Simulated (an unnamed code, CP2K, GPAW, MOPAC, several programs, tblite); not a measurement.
**What each method gives for In2AsN (ordering on zincblende)**

An ordered 4-atom cell of In2AsN on the zincblende lattice (P-4m2), relaxed with r2SCAN in the unnamed code, was computed with several methods. It is tetragonal, P-4m2 (No. 115); a = 3.929 Å, c = 5.523 Å in the conventional setting, 21.31 Å³ an atom. N is surrounded by 4 In at 2.25 Å; In is surrounded by 2 N at 2.25 Å and 2 As at 2.57 Å; As is surrounded by 4 In at 2.57 Å. No spin polarisation. The prototype was imposed, so other structures may be more stable.

```xyz
4
Lattice="3.9291 0.0000 0.0000 0.0000 3.9291 0.0000 0.0000 0.0000 5.5226" Properties=species:S:1:pos:R:3 pbc="T T T"
N     0.0000    0.0000    0.0000
In    0.0000    1.9646    4.4196
As    1.9646    1.9646    2.7613
In    1.9646    0.0000    1.1030
```

Gaps and times are for a single point on this cell; volume and bulk modulus come from each method's own relaxation or energy curve at fixed shape, which is too stiff where a cell has free coordinates or axes. Times are rough, from shared hosts (Arm Neoverse V1), and each method has its own mesh and cell size. A double dagger marks a value from a curve with shape and coordinates held. PM6 (MOPAC), PM7 (MOPAC), GFN2-xTB (tblite) treat a cluster of cells at its zone centre, which samples few k points: where these miss a band edge, the gap comes out too large for that reason alone. Gaps from k meshes are read at a limited set of points (mesh, symmetry points, PBE's band edges), so each method's own least gap may be somewhat smaller. xTB and the PM methods were fitted mostly to molecules, and can miss a solid's gap by electronvolts. Minimal bases can be far off for gaps. d marks a direct gap, i an indirect one (no mark: not told apart), a dash a value that wasn't computed or didn't pass its checks.

```tsv
method	kind	gap (eV)	own volume (Å³/atom)	bulk modulus (GPa)	atoms computed	processor time
light PBE (260 eV and a coarse mesh)	light plane-wave	overlap 0.06	–	–	4	1.6 s
PM6 (MOPAC)	semi-empirical	5.65	–	–	72	–
PM7 (MOPAC)	semi-empirical	5.79	20.25‡	148‡	72	–
PBE/SZV (CP2K)	small basis	overlap 0.01	23.14‡	70‡	4	–
GFN2-xTB (tblite)	tight binding	0	21.68‡	63‡	72	–
PBE	semilocal	overlap 0.05	22.06	73‡	4	13 s
PBE/single zeta (GPAW)	small basis	overlap 0.06	–	–	4	–
r2SCAN	semilocal	overlap 0.05	21.31	86‡	4	29 s
PBE/DZVP (CP2K)	small basis	overlap 0.05	22.37‡	73‡	4	–
```

Volumes against r2SCAN's: PBE +3.5 %.

Runs without a result: GFN1-xTB (tblite) (single point).

With PBE and r2SCAN the bands overlap or touch, or nearly. Semilocal functionals can close a real gap, so this doesn't show a metal; small gaps of other methods may in turn close between the points read or with spin-orbit coupling, and the solid may be a semimetal.

No spin-orbit coupling is included; it can move band edges with weight on the heavy atoms by tenths of an eV.
